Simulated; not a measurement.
All numbers below come from an electronic-structure code, DFT PBE, scalar-relativistic, plane waves, PAW, and for the lanthanide a 4f-in-core norm-conserving potential. All cells share a 660 eV cutoff and Γ-centred k meshes spaced at most about 0.3 Å⁻¹ (about 0.25 or finer for metals, 2π included). No spin polarisation.

All energies are static (0 K, no zero-point motion).

Question: Order these relaxed structures of Pr₂TeO₂ by energy, lowest first, with the energy over the lowest of them.
A.

```
CELL_PARAMETERS angstrom
3.36541 -5.69794 0.00000
3.36541 5.69794 0.00000
0.00000 0.00000 3.47041
ATOMIC_POSITIONS crystal
Pr 0.50000 0.00000 0.50000
Pr 0.00000 0.50000 0.50000
Te 0.00000 0.00000 0.50000
O 0.28236 0.71764 0.00000
O 0.71764 0.28236 0.00000
```

B.

```
CELL_PARAMETERS angstrom
3.98380 0.00000 0.00000
-1.99190 3.45008 0.00000
0.00000 0.00000 15.74447
ATOMIC_POSITIONS crystal
Pr 0.33333 0.66667 0.18573
Pr 0.66667 0.33333 0.68573
Pr 0.33333 0.66667 0.88409
Pr 0.66667 0.33333 0.38409
Te 0.00000 0.00000 0.53340
Te 0.00000 0.00000 0.03340
O 0.33333 0.66667 0.34750
O 0.66667 0.33333 0.84750
O 0.00000 0.00000 0.23361
O 0.00000 0.00000 0.73361
```

C.

```
CELL_PARAMETERS angstrom
-2.05239 2.05239 6.55571
2.05239 -2.05239 6.55571
2.05239 2.05239 -6.55571
ATOMIC_POSITIONS crystal
Pr 0.65959 0.65959 0.00000
Pr 0.34041 0.34041 0.00000
Te 0.00000 0.00000 0.00000
O 0.75000 0.25000 0.50000
O 0.25000 0.75000 0.50000
```

Answer: C (0 meV/atom), B (320 meV/atom), A (530 meV/atom). Forms: C I4/mmm; B P6_3mc; A Cmmm. Counting O or Te atoms around Pr (for each partner element, those within 1.25 times its shortest distance or 1.15 times the sum of covalent radii, where it is the nearest in units of that sum or under 1.3; a plus sign parts groups by distance over the sum of covalent radii; a slash parts the counts of unlike sites): C has Pr 4+4+1; B has Pr 6/7; A has Pr 6. Origin: A and B, invented; C, reached from a cell as deposited in COD, among other starts.

Spin–orbit coupling, which can matter for Te, is left out. Cells relaxed within their symmetry can be saddle points. Some types were kept out of the candidates beforehand, so the set may lack a known form.

The lanthanide is trivalent by construction, without f bands, f moments or other valences.
